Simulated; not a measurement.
**Sr₃B₂S₆: ⁸⁷Sr NMR of the central transition**

Cell: an entry of the Crystallography Open Database (COD), ions relaxed with PBE at fixed cell.

Space group C2/c (No. 15); a = 10.1870, b = 6.6100, c = 15.4110 Å, β = 102.24°.

```csv
site,Wyckoff,site symmetry,x,y,z
Sr1,8f,1,0.3373,0.0142,0.4132
Sr5,4e,2,0.5000,0.5194,0.2500
B,8f,1,0.6385,0.1033,0.3650
S11,8f,1,0.5744,0.2989,0.4301
S15,8f,1,0.6105,0.8403,0.3929
S19,8f,1,0.7225,0.1938,0.2796
```

One atom of each set is listed; the run and its k-mesh use a cell of 22 atoms with edges of 6.07, 6.07, 15.41 Å.

Computed with an electronic-structure code: DFT, PBE, plane waves and PAW, with spin–orbit coupling, 420 eV cutoff, Γ-centred 5×5×2 k-points, Fermi–Dirac smearing 0.02 eV.

⁸⁷Sr has I = 9/2 and Q = 305.0 mb (Pyykkö 2018); at 35.2 T its Larmor frequency is ν₀ = 65.2 MHz. Only the quadrupole interaction is simulated: positions count from each site's isotropic chemical shift, and J coupling is left out, as are shift anisotropy and dipolar coupling, which fast spinning averages.

Question: Simulate the second-order pattern (fast magic-angle spinning, Gaussian broadening 0.4 kHz) of site Sr1 (8 S at 3.01–3.16 Å).

Answer: The calculation gives C_Q = -16.3 MHz and η = 0.71, so ν_Q = 0.680 MHz and the centre of gravity lies at -102 ppm (-6.63 kHz).

```
offset (kHz)  height
      -16.21       0
      -15.66       1
      -15.11       7
      -14.56       8
      -14.02       8
      -13.47      14
      -12.92      21
      -12.38      22
      -11.83      23
      -11.28      24
      -10.73      26
      -10.19      28
       -9.64      31
       -9.09      35
       -8.54      61
       -8.00     100
       -7.45      76
       -6.90      71
       -6.35      78
       -5.81      85
       -5.26      64
       -4.71      54
       -4.16      48
       -3.62      43
       -3.07      40
       -2.52      37
       -1.98      35
       -1.43      33
       -0.88      31
       -0.33      23
        0.21       1
        0.76       0
```

The run behind this (22 atoms in its input) took 12 min on one thread of AMD EPYC 7R13 (Zen 3). Command: `dft run input.yaml --threads 1 --pin off --max-ram 3072MiB --backend cpu --events-out ev --progress --plain --runs-dir out`. The host was shared with other jobs. The program was a development build.
